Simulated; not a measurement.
Rocksalt CaS, relaxed with r2SCAN: the symmetry is Fm-3m (No. 225, cubic); a = 5.696 Å in the conventional setting, 23.10 Å³ an atom. Ca is surrounded by 6 S at 2.85 Å; S is surrounded by 6 Ca at 2.85 Å. The cell was then strained (x, y and z are the cube axes), with the atoms relaxed again; stress is positive in compression. Calculated for a static, non-magnetic cell.

- Uniaxial +1.22 % along x, other directions held: r2SCAN's stress changes by -1.54 GPa along the strain and -0.29 GPa across it.
- Isotropic -1.0 % on every length: the pressure changes by +1.97 GPa, and the HSE06 gap (Γ → X) goes from 3.411 to 3.335 eV.
- Epitaxial strain of -2.0 % in the (001) plane: the free normal strain is +0.71 % and the in-plane stress changes by +3.46 GPa.
- Uniaxial strain of +2.0 % along [111], atoms relaxed: the xy stress changes by -0.489 GPa.

Task: Estimate C₁₁, C₁₂ and the bulk modulus from the uniaxial step.

Result: With compression positive, C₁₁ ≈ −Δσ∥/ε = (+1.54)/(+0.0122) = 126 GPa and C₁₂ ≈ (+0.29)/(+0.0122) = 24 GPa; B = (C₁₁ + 2C₁₂)/3 = 58 GPa. A one-sided step carries third-order terms: it reads low by some per cent.

Task: What bulk modulus does the isotropic step give?

Result: Δ ln V = 3 ln(0.9900) = -0.0302, so B ≈ −ΔP/Δ ln V = 65 GPa, against 58 GPa from C₁₁ and C₁₂; one-sided steps of finite size carry third-order terms.

Task: Give the volume deformation potential of that gap and its pressure coefficient.

Result: a_V = ΔE_g/Δ ln V = (-0.076)/(-0.0302) = +2.52 eV; dE_g/dP = −a_V/B = -39 meV/GPa, with HSE06's gap and r2SCAN's modulus.

Task: What do the film's normal strain and stress say about the elastic constants?

Result: ε⊥/ε∥ = (+0.0071)/(-0.0200) = -0.36, which linear elasticity sets to −2C₁₂/C₁₁ = -0.38 from the uniaxial step. The biaxial modulus is M = −Δσ/ε∥ = 173 GPa (C₁₁ + C₁₂ − 2C₁₂²/C₁₁ = 141 GPa).

Task: How much elastic energy does the film store, with 23.10 Å³ an atom?

Result: u = M ε∥² = −Δσ ε∥ = -3.46 × (-0.0200) = 0.0692 GPa, and 1 GPa Å³ is 6.2415 meV: 9.98 meV an atom. The total energies of the two runs differ by 9.45 meV an atom.

Task: Estimate C₄₄.

Result: A strain ε along [111] has ε_xy = ε/3 = +0.00667, an engineering shear of 2ε/3, so C₄₄ ≈ −Δσ_xy/(2ε/3) = 37 GPa, atoms relaxed.

The meshes of the hybrids are coarse, so their gaps aren't converged to the digits shown.

Wall times with 2 atoms in the input: r2SCAN single point (5 runs), 1.4 to 7.4 s each on 2 to 4 threads; HSE06 single point (2 runs), 1.9 to 2.6 min each on 2 threads. The processor wasn't recorded. Launch command of the longest: `dft run input.yaml --threads 2 --pin off --max-ram 2211MiB --backend cpu --events-out ev --progress --plain --runs-dir out`. The times give a sense of scale, and aren't a controlled comparison. The program was a development build.
